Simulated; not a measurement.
GeSe built on the wurtzite prototype, relaxed with r2SCAN. Space group P6_3mc (No. 186), hexagonal; conventional cell a = 4.759 Å, c = 5.831 Å, 28.59 Å³ an atom. Ge has 4 Se at 2.56–2.77 Å; Se has 4 Ge at 2.56–2.77 Å.

```
Ge Se
1.0
     4.75909    0.00000    0.00000
    -2.37954    4.12149    0.00000
     0.00000    0.00000    5.83068
Ge Se
2 2
Cartesian
  0.0000 2.7477 -0.1854
  2.3795 1.3738 2.7299
  0.0000 2.7477 2.3719
  2.3795 1.3738 5.2872
```

3 runs of a PAW code on this cell differ in the functional (and in the settings that go with it). Levels are in eV from each run's valence top; v1 is the last filled band, c1 the first empty one.

Run A, mean stress +0.2 GPa (compression positive):
```
point     v4     v3     v2     v1    c1    c2
    Γ  -4.35  -2.70  -2.62  -2.62  1.93  1.93
    M  -4.27  -3.08  -2.51  -0.63  3.41  3.98
    K  -4.85  -3.62  -0.33  -0.33  3.43  3.43
    A  -3.59  -3.59  -2.10  -2.10  2.67  2.67
```

Run B, mean stress +0.1 GPa (compression positive):
```
point     v4     v3     v2     v1    c1    c2
    Γ  -4.26  -2.62  -2.55  -2.55  1.31  1.31
    M  -4.16  -2.99  -2.41  -0.58  2.78  3.33
    K  -4.73  -3.52  -0.31  -0.31  2.83  2.83
    A  -3.51  -3.51  -2.04  -2.04  2.04  2.04
```

Run C, mean stress 0.0 GPa (compression positive):
```
point     v4     v3     v2     v1    c1    c2
    Γ  -4.00  -2.46  -2.40  -2.40  0.96  0.96
    M  -3.89  -2.82  -2.28  -0.56  2.40  2.94
    K  -4.41  -3.31  -0.30  -0.30  2.47  2.47
    A  -3.29  -3.29  -1.93  -1.93  1.69  1.69
```

Task: Match the runs to r2SCAN, HSE06, PBE0.

Result: A is PBE0, B is HSE06, C is r2SCAN. In order of the gap: r2SCAN 0.91, HSE06 1.24, PBE0 1.85 eV.

(Calculated; spin-unpolarised; the phase may be known or hypothetical.)

Spin-orbit coupling is left out.

The program warns that its thresholds are loose for a hybrid's stress.

The meshes of the hybrids are coarse, so their gaps aren't converged to the digits shown.

Wall time of the runs with 4 atoms in the input: PBE band structure, 13 s; r2SCAN single point, 14 s; r2SCAN relaxation, 58 s; PBE relaxation, 2.7 min; PBE0 single point, 5.9 min; HSE06 single point, 6 min. They ran on 2 threads of Arm Neoverse V1. Launch command: `dft run input.yaml --threads 2 --pin off --max-ram 2211MiB --backend cpu --events-out ev --progress --plain --runs-dir out`. Each time covers all that its run computed. The hosts were shared with other jobs. The program was a development build.
